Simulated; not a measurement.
The guess for MgCd₃Se₄ was proposed by analogy with related compounds (Pmn2_1, No. 31). Its size is a guess.

```cif
data_structure
_symmetry_space_group_name_H-M 'P 1'
_symmetry_Int_Tables_number 1
_cell_length_a 8.5500
_cell_length_b 7.4000
_cell_length_c 6.9700
_cell_angle_alpha 90.000
_cell_angle_beta 90.000
_cell_angle_gamma 90.000
_cell_volume 440.99
loop_
_atom_site_label
_atom_site_type_symbol
_atom_site_fract_x
_atom_site_fract_y
_atom_site_fract_z
_atom_site_occupancy
Mg1 Mg 0.00000 0.83330 0.00000 1
Mg2 Mg 0.50000 0.16670 0.50000 1
Cd1 Cd 0.25000 0.66670 0.50000 1
Cd2 Cd 0.25000 0.33330 0.00000 1
Cd3 Cd 0.00000 0.16670 0.50000 1
Cd4 Cd 0.50000 0.83330 0.00000 1
Cd5 Cd 0.75000 0.66670 0.50000 1
Cd6 Cd 0.75000 0.33330 0.00000 1
Se1 Se 0.25000 0.66670 0.87500 1
Se2 Se 0.25000 0.33330 0.37500 1
Se3 Se 0.00000 0.16670 0.87500 1
Se4 Se 0.00000 0.83330 0.37500 1
Se5 Se 0.50000 0.16670 0.87500 1
Se6 Se 0.50000 0.83330 0.37500 1
Se7 Se 0.75000 0.66670 0.87500 1
Se8 Se 0.75000 0.33330 0.37500 1
```

These are results of an electronic-structure code, DFT PBE, scalar-relativistic, plane waves, PAW, not measurements. Cutoff 420 eV, Gaussian smearing, Γ-centred meshes. Cell and atoms relax first on a coarse mesh, the cell is then made exact in the group found at 0.06 to 0.08 Å, and last on a converged mesh; the steps can't lower the symmetry of their start. No spin polarisation.

A guess keeps its type if space group and coordination stay and the shape of the cell changes little (axis ratios within about 15 %, angles within 6°); the volume may change.

Q: Does it keep its structure type, or change into something else?

A: It keeps its type. The symmetry stays Pmn2_1 (No. 31). The volume per atom grows by 5.3 %, from 27.6 to 29.0 Å³. The shortest distance goes from 2.61 Å (Cd–Se and Mg–Se) to 2.60 Å (Mg–Se). Counting neighbours within 15 % of an atom's shortest distance, the start has Cd 4, Mg 4, Se 4 and the end Cd 4, Mg 4, Se 4.

Formation energies are uncorrected and refer to the elements' standard structures at the same level.

Q: At what energy does it end?

A: −0.786 eV/atom. It lies below the elements, which doesn't yet make it stable against other compounds or structures.

The last run used a 4×4×4 mesh for its 16-atom cell and Gaussian smearing of 0.02 eV. The reference form of Se is held partly by dispersion forces, which this level lacks. A later test with randomly moved atoms came back to the same energy, though modes that don't fit the test's cell weren't probed.

Time and hardware: of two of the runs behind this (PBE cell relaxation; inputs of 16 atoms), the shorter took 2.9 min of wall time and the longer 21 min, on one thread of Arm Neoverse V1. Launch command: `dft run input.yaml --threads 1 --pin off --max-ram 2560MiB --backend cpu --events-out ev --progress --plain --runs-dir out`. The hosts were shared, and the program was a development build.
